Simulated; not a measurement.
Cd2TeSe, ordered on the zincblende lattice (P-4m2) with 4 atoms a cell at its r2SCAN geometry, run at 2 levels of theory. Note: simulated data, non-magnetic, for a generated structure that need not be the stable one.

The HSE06 input:
```yaml
crystal:
  lattice:
    - [4.496086949, 0.0, 0.0]
    - [0.0, 4.496086949, 0.0]
    - [0.0, 0.0, 6.3228545899]
  atoms:
    - { symbol: Se, position: [0.0, 0.0, 0.0] }
    - { symbol: Cd, position: [0.0, 0.5, 0.7678267419] }
    - { symbol: Te, position: [0.5, 0.5, 0.5] }
    - { symbol: Cd, position: [0.5, 0.0, 0.2321732581] }
kpoints:
  mp_grid: { grid: [4, 4, 4] }
  band_path:
    path:
      - [0.0, 0.0, 0.0]
      - [0.0, 0.5, 0.0]
      - [0.5, 0.5, 0.0]
      - [0.0, 0.0, 0.5]
      - [0.0, 0.5, 0.5]
      - [0.5, 0.5, 0.5]
    npoints: 1
hamiltonian:
  xc: hse06
scf:
  occupations: { method: fixed }
  n_extra_bands: 5
output:
  forces: true
  stress: true
  eigenvalues: true
```

Main results, then, where recorded, the levels near the gap in eV from the Fermi energy (columns number the bands from 0), one row a point of the path (Γ, X, M, Z, R, A):
```
Crystal: 4 atoms, lattice volume = 127.815 Å³
Symmetry: 8 space group operations
Space group: P-4m2 (ITA 115)
```
```
Basis set: ecut = 420 eV, 2477 PW (Γ)
k-points: 18 of 64 (time reversal used)
Exchange kernel: α = 0.2500, screened, ω = 0.2079 Å⁻¹, Wigner–Seitz truncation, v(0) = 1043.8333 eV·Å³, q-mesh 4×4×4
hybrid outer 1: dexx = +2.019e-2 eV, tail = 1.52e-4 eV
hybrid outer 2: dexx = +1.043e-6 eV, tail = 5.96e-8 eV, Δε = 3.60e-3 eV, ΔF = 4.09e-3 eV/Å
hybrid SCF converged: 2 outer / 12 inner (+4 warm-up)
Free energy (F): -28973.688188 eV
Fermi energy:    6.616081 eV
--- Forces (eV/Å), atoms counted from 1 ---
  atom   1  Se      0.00000      0.00000      0.00000
  atom   2  Cd      0.00000      0.00000    -0.02036
  atom   3  Te      0.00000      0.00000      0.00000
  atom   4  Cd      0.00000      0.00000      0.02036
--- Stress (GPa, compression-positive) ---
        0.255543       0.000000       0.000000
        0.000000       0.255543       0.000000
        0.000000       0.000000       0.127157
  P = ⅓ Tr σ = 0.2127 GPa (2.127 kbar)
```
```tsv
band_32	band_33	band_34	band_35	band_36	band_37	band_38
-2.055	-0.084	0.000	0.000	1.317	3.686	3.933
-2.216	-2.136	-1.311	-0.449	3.962	4.552	5.831
-2.181	-1.927	-1.927	-1.708	3.462	3.657	3.966
-1.563	-1.563	-0.735	-0.735	3.807	3.992	4.414
-1.292	-0.899	-0.777	-0.409	2.470	3.282	6.483
-2.416	-2.394	-2.394	-2.152	5.413	5.413	5.456
```

HSE06 gives a direct gap of 1.32 eV at Γ.

PBE0. Against the first input these blocks differ (the band path and keys that only write files left aside):
```yaml
hamiltonian:
  xc: pbe0
```

```
Basis set: ecut = 420 eV, 2477 PW (Γ)
k-points: 18 of 64 (time reversal used)
hybrid outer 1: dexx = +2.938e-2 eV, tail = 1.76e-4 eV
hybrid outer 2: dexx = +2.602e-6 eV, tail = 9.21e-8 eV, Δε = 3.69e-3 eV, ΔF = 4.25e-3 eV/Å
hybrid outer 3: dexx = +1.317e-9 eV, tail = 5.78e-10 eV, Δε = 1.93e-4 eV, ΔF = 2.45e-5 eV/Å
hybrid SCF converged: 3 outer / 14 inner (+4 warm-up)
Free energy (F): -28971.463869 eV
Fermi energy:    6.273452 eV
--- Forces (eV/Å), atoms counted from 1 ---
  atom   1  Se      0.00000      0.00000      0.00000
  atom   2  Cd      0.00000      0.00000    -0.02125
  atom   3  Te      0.00000      0.00000      0.00000
  atom   4  Cd      0.00000      0.00000      0.02125
--- Stress (GPa, compression-positive) ---
        0.134572       0.000000       0.000000
        0.000000       0.134572       0.000000
        0.000000       0.000000       0.010904
  P = ⅓ Tr σ = 0.0933 GPa (0.933 kbar)
```
```tsv
band_32	band_33	band_34	band_35	band_36	band_37	band_38
-2.097	-0.069	0.000	0.000	1.928	4.342	4.616
-2.272	-2.187	-1.337	-0.465	4.651	5.245	6.516
-2.225	-1.967	-1.967	-1.739	4.113	4.310	4.645
-1.595	-1.595	-0.758	-0.758	4.484	4.686	5.091
-1.316	-0.915	-0.786	-0.423	3.121	3.946	7.174
-2.471	-2.452	-2.452	-2.204	6.132	6.132	6.135
```

The PBE0 gap is direct at Γ: 1.93 eV. The mean stress, +0.1 GPa, is small, and the program warns that its thresholds are loose for a hybrid's stress.

Totals of different functionals can't be compared.

Spin-orbit coupling is left out, which matters wherever the heavy atoms make up the band edges.

The meshes of the hybrids are coarse, so their gaps aren't converged to the digits shown.

Wall times with 4 atoms in the input: PBE band structure, 8.5 s; PBE relaxation, 22 s; r2SCAN relaxation, 34 s; PBE0 single point, 1.8 min; HSE06 single point, 1.9 min. They ran on 2 threads (processor not recorded). The times give a sense of scale, and aren't a controlled comparison. The program was a development build.
